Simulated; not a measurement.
# ZrO2 with Cr replacing Zr — gradients and hyperfine constants around a point defect

Defect: Cr replacing Zr, cell charge -1, 24 atoms; a supercell of ZrO2 (fluorite type, Fm-3m) built from a structure deposited in the COD, with the ions relaxed around the defect (PBE).

Space group Immm (No. 71); a = 7.1701, b = 7.1701, c = 10.1400 Å.

```csv
site,Wyckoff,site symmetry,x,y,z
Cr,2a,mmm,0.0000,0.0000,0.0000
Zr2,2b,mmm,0.5000,0.0000,0.0000
Zr3,8k,-1,0.2499,0.7500,0.2500
Zr7,2d,mmm,0.5000,0.0000,0.5000
Zr8,2c,mmm,0.9999,0.0000,0.5000
O9,8m,.m.,0.2381,0.0000,0.1221
O11,8l,m..,0.4999,0.7615,0.3718
O12,8l,m..,0.9999,0.7448,0.3760
O15,8m,.m.,0.7571,0.0000,0.6251
```

One atom of each set is listed; the run and its k-mesh use a cell of 24 atoms with edges of 7.17, 7.17, 7.17 Å.

Level of theory: DFT, PBE+U (U = 3.5 eV on Cr d), plane waves and PAW, scalar-relativistic, collinear spin, 420 eV cutoff, Γ-centred 3×3×3 k-points, Fermi–Dirac smearing 0.01 eV, cell charge -1. Start moments as typed (μB): 3 on each Cr, none on the rest.

Conventions: |V_zz| ≥ |V_yy| ≥ |V_xx|, η = (V_xx − V_yy)/V_zz, C_Q = eQV_zz/h.

Moments used: Q(53Cr) = -150.0 mb; Q(17O) = -25.58 mb; Q(91Zr) = -176.0 mb.

A_iso = (2μ₀/3) g_e μB g_N μN ρ_s(0)/(2S h), the Fermi-contact part, from the all-electron spin density at the nucleus; none is given for heavy atoms that carry spin.

(1) List the sites by distance from the defect with their parameters.

## Answers

(1) The cell carries 3 unpaired electrons (S = 3/2).

| site | atoms alike | distance (Å) | V_zz (10²¹ V/m²) | η | C_Q (MHz) | m (μB) | A_iso (MHz) |
| --- | --- | --- | --- | --- | --- | --- | --- |
| Cr | 1 | 0.00 | -6.36 | 0.48 | 23.0 | 2.67 | 34.5 (53Cr) |
| O9 | 4 | 2.11 | 3.04 | 0.02 | -1.88 | -0.04 | 3.2 (17O) |
| O11 | 4 | 2.28 | 0.80 | 0.46 | -0.496 | 0.00 | -6.2 (17O) |
| Zr3 | 4 | 3.58 | -3.30 | 0.23 | 14.0 | 0.01 | -1.9 (91Zr) |
| Zr2 | 1 | 3.58 | -4.56 | 0.23 | 19.4 | 0.00 | -3.5 (91Zr) |
| Zr7 | 1 | 3.59 | 7.80 | 0.56 | -33.2 | 0.00 | -1.1 (91Zr) |
| O15 | 4 | 4.18 | -0.34 | 1.00 | 0.212 | 0.00 | 0.0 (17O) |
| O12 | 4 | 4.18 | -0.53 | 0.96 | 0.328 | 0.00 | 0.2 (17O) |
| Zr8 | 1 | 5.07 | 4.68 | 0.78 | -19.9 | 0.00 | 0.4 (91Zr) |

In the pure host every site is cubic and has no gradient, so all of these come from the defect and its images.

The impurity has 8 O at 2.11–2.28 Å.

The defect repeats with the cell of 24 atoms, so it feels its images. Zr3, Zr2, Zr7, O15, O12 and Zr8 lie about as near to a second image as to the first, so V_zz and η there (zeros too) aren't those beside a lone defect. This high-symmetry form of ZrO2 is unstable when cold, to shifts of the oxygen columns, towards the tetragonal form. The symmetry of the cell holds that distortion back, wholly or in part, and it would change the field gradients, the more the larger the distortion. A uniform background compensates the cell's charge. Without spin–orbit coupling (the program notes it for Zr) the gradients can shift by some per cent, and by up to a factor of two, as the program warns. Where η is near 1 the sign of V_zz means little. Semilocal functionals spread defect spins too far and underestimate core polarisation. Measured constants also hold orbital terms, which on transition-metal ions can be as large as the contact part and opposite in sign.

Time and hardware: a run of the calculation behind this (24 atoms in its input) took 92 s of wall time on 4 threads of Arm Neoverse V2, with a peak memory of 2.2 GiB. Command: `dft run input.yaml --threads 4 --pin off --max-ram 8192MiB --backend cpu --events-out ev --progress --plain --runs-dir out`. The machine was shared, so the time is rough. The program was a development build.
